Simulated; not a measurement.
The elements of this relaxed trial crystal are hidden behind letters.

```
lattice vectors (Å)
   4.0245    0.0000    0.0000
  -2.0123    3.4853    0.0000
   0.0000    0.0000    6.7800
fractional positions
X 0.6667 0.3333 0.5058
Z 0.3333 0.6667 0.0023
Q 0.6667 0.3333 0.8987
Q 0.3333 0.6667 0.3431
```

Computed with DFT PBE, scalar-relativistic, plane waves, PAW. Settings of the last relaxation (4-atom cell): 420 eV, 12×12×8 k points, Gaussian smearing of 0.10 eV, no spin polarisation.

* Space group: P3m1 (No. 156)
* Conventional cell: a = 4.025 Å, c = 6.780 Å
* Volume per atom: 23.78 Å³
* Density: 5.66 g/cm³
* Energy over the elements: +0.29 eV/atom
* Gap on the 12×12×8 mesh of the 4-atom cell: 0 eV (a metal)

Energies are uncorrected and count from the elements' standard states at the same level.

Problem. X is a p-block element of period 4, Z is a p-block element of period 2 and Q is a p-block element of period 5. Which elements are they?

Solution. X = Ga, Z = B, Q = Sb, so the formula is GaBSb2. Density times volume gives a mean mass of 5.66 × 23.78/1.6605 = 81.1 u per atom, and this set has 81.0 u. Around Ga lie 4 Sb at 2.57–2.66 Å; B has 4 Sb at 2.31–2.43 Å; around Sb on its first site lie 3 B at 2.43 Å and 1 Ga at 2.66 Å; 1 more site not described. Other sets within the hints have nearly the same mass, so mass alone doesn't settle it; this one was computed.

These runs have no spin–orbit coupling, which can matter for Sb. Symmetry constrained the relaxation, so the result can be a saddle point. Another cell of GaBSb2 relaxed alike, in P-4m2, lies 37 meV/atom lower, so this cell isn't the stable form at this level.

Wall-clock times with 4 atoms in the input, where recorded: PBE single point, 3.5 s; PBE cell relaxation (3 runs), 23 s to 1.9 min each. They ran on one thread of Intel Xeon Platinum 8488C (Sapphire Rapids). Launch command: `dft run input.yaml --threads 1 --pin off --max-ram 2560MiB --backend cpu --events-out ev --progress --plain --runs-dir out`. The times give a sense of scale, and aren't a controlled comparison. The hosts were shared, so the times are rough. The program was a development build.
